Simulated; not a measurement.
Energy, volume and coordination in Rb₃Sr₃Pb₂

Theory: DFT PBE, scalar-relativistic, plane waves, PAW. All cells share a 420 eV cutoff and Γ-centred k meshes spaced about 0.3 Å⁻¹ or finer (0.25 for metals, 2π included). No spin polarisation.

These are static total energies at zero pressure. Rows are sorted by volume; energies count from the lowest form computed. Coordination counts all near atoms (those within 1.25 times the shortest distance at each site; a plus sign parts nearer from farther groups; a slash parts the counts of unlike sites).

```csv
row,form,source,atoms,coordination,V (Å³/atom),gap on mesh (eV),ΔE (meV/atom)
1,P-6m2,invented,8,"Rb 12, Sr 12, Pb 12",45.7,0,14
2,Pmmm,invented,8,"Rb 12/4+8/8+4, Sr 12/8+4, Pb 12",45.8,0,40
3,P-4m2,invented,8,"Rb 12, Sr 12, Pb 8+4",46.5,0,?
4,P-62m,invented,8,"Rb 6+4, Sr 2+2, Pb 4+3",53.0,0,0
5,P-62m,invented,8,"Rb 14, Sr 2, Pb 3",56.9,0,39
```

The cell of row 3:

```
CELL_PARAMETERS angstrom
5.51183 0.00000 0.00000
0.00000 5.51183 0.00000
0.00000 0.00000 12.25203
ATOMIC_POSITIONS crystal
Rb 0.00000 0.00000 0.50000
Rb 0.00000 0.00000 0.00000
Rb 0.50000 0.50000 0.50000
Sr 0.00000 0.50000 0.76195
Sr 0.50000 0.00000 0.23805
Sr 0.50000 0.50000 0.00000
Pb 0.50000 0.00000 0.78238
Pb 0.00000 0.50000 0.21762
```

Q: Estimate the missing energy, and say where the row ranks.

A: 51 meV/atom, which puts it above row 2, the highest in the table. Counting all near atoms, row 3 has Rb 12, Sr 12, Pb 8+4 and the lowest form (row 4) has Rb 6+4, Sr 2+2, Pb 4+3.

An observed structure of this formula, if there is one, may be missing.

For metals, differences of a few meV/atom aren't resolved. Spin–orbit coupling, which can matter for Pb, is left out. Cells relaxed within their symmetry can be saddle points. Some types were kept out of the candidates beforehand, so the set may lack a known form.

Wall time of the runs, where recorded: PBE cell relaxation (10 runs, 8 atoms), 47 s to 11 min each on one thread; PBE phonon run, 7.7 min on 3 threads. They ran on Arm Neoverse V2. Launch command of the longest: `dft run input.yaml --threads 1 --pin off --max-ram 2560MiB --backend cpu --events-out ev --progress --plain --runs-dir out`. Each time covers all that its run computed. The hosts were shared with other jobs. The program was a development build.
